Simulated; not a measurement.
Charge transition levels of Cr started on a Si site in chalcopyrite CdSiP2

Supercell of 64 atoms (a = 11.289 Å, b = 11.289 Å, c = 10.501 Å, α = 90.00°, β = 90.00°, γ = 90.00°), the single k point (¼, ¼, ¼) without its symmetry partners, the program with PAW and plane waves, without spin–orbit coupling. Each charge state was relaxed with PBEsol; where several starts ran, each row takes the lowest. The valence top and gap of the host come from its small cell on a dense mesh, with the band extrema sought between the mesh points, lined up by the mean potential. Energies hold the monopole and alignment terms (assumed dielectric constant 10) and put the Fermi level at the host's valence top.

PBEsol (host gap 1.24 eV):

```tsv
charge	energy less that of q = +1 (eV)	moment (μB)	nearest atoms to the placed atom or the middle of the vacant sites (Å)
+1*	0.000	1.0	P 2.20, P 2.21, P 2.21, P 2.22
0	0.053	2.0	P 2.24, P 2.24, P 2.24, P 2.25
−1	1.076	3.0	P 2.26, P 2.27, P 2.28, P 2.29
```

Where do the PBEsol transition levels lie? A level (q/q′) is [E(q′) − E(q)]/(q − q′).

Among the charges computed, from the valence top: (+1/0) at 0.05 eV (with a starred state); (0/−1) at 1.02 eV.

* the charge sits partly or wholly in a band of the host, so this cell can't place a level with this state, and a match or miss with it says little.

A level within a few tenths of an eV of an edge may be shallow, or near the edge only because that functional's gap is too small. A cell of this size at one k point can't place a shallow carrier.

By PBEsol the host's top filled band at this k point lies 0.20 eV below the valence top and its lowest empty band 0.43 eV above the conduction edge. A charge in those bands shifts the levels by as much, and the point-charge term doesn't apply to it.

The neutral state fits Cr⁴⁺ replacing Si⁴⁺ without a change of valence: its moment of 2.0 μB matches a d² ion with two parallel spins in the lower e orbitals of a tetrahedral field. In the −1 state the moment rises to 3.0 μB, which suggests high-spin d³, Cr³⁺, with the added electron in a t₂ orbital. These orbitals point towards the phosphorus neighbours and are Cr–P antibonding, which explains why the listed distances grow from 2.24–2.25 to 2.26–2.29 Å. Their slightly wider spread would suit a weak Jahn–Teller distortion of the singly filled t₂ shell, though the single k point, used without its symmetry partners, could also cause it.

The (0/−1) level, at 1.02 eV in a gap of 1.24 eV, lies too close to the conduction edge to establish Cr as a deep electron trap. Nor does the (+1/0) value establish a donor level or a stable Cr⁵⁺ state. Whether Cr prefers the Si site to the Cd site remains open, since the energies compare only charge states of one defect.

Cost: 9 of the runs behind this (inputs of 2 to 64 atoms) needed 1.7 to 41 s of wall time each (median 13 s), on 2 to 8 threads of Arm Neoverse V2 (where recorded), plus one NVIDIA GB300 GPU for 7 of the runs. For example: PBEsol single point (6 runs, 2 to 64 atoms), 1.7 to 41 s each on 2 to 8 threads, plus one NVIDIA GB300 GPU for 4 of the runs; PBEsol relaxation (2 runs, 64 atoms), 13 s each on one NVIDIA GB300 GPU, with 8 threads. Each time covers all that its run computed. Some machines were shared, and the program was a development build.
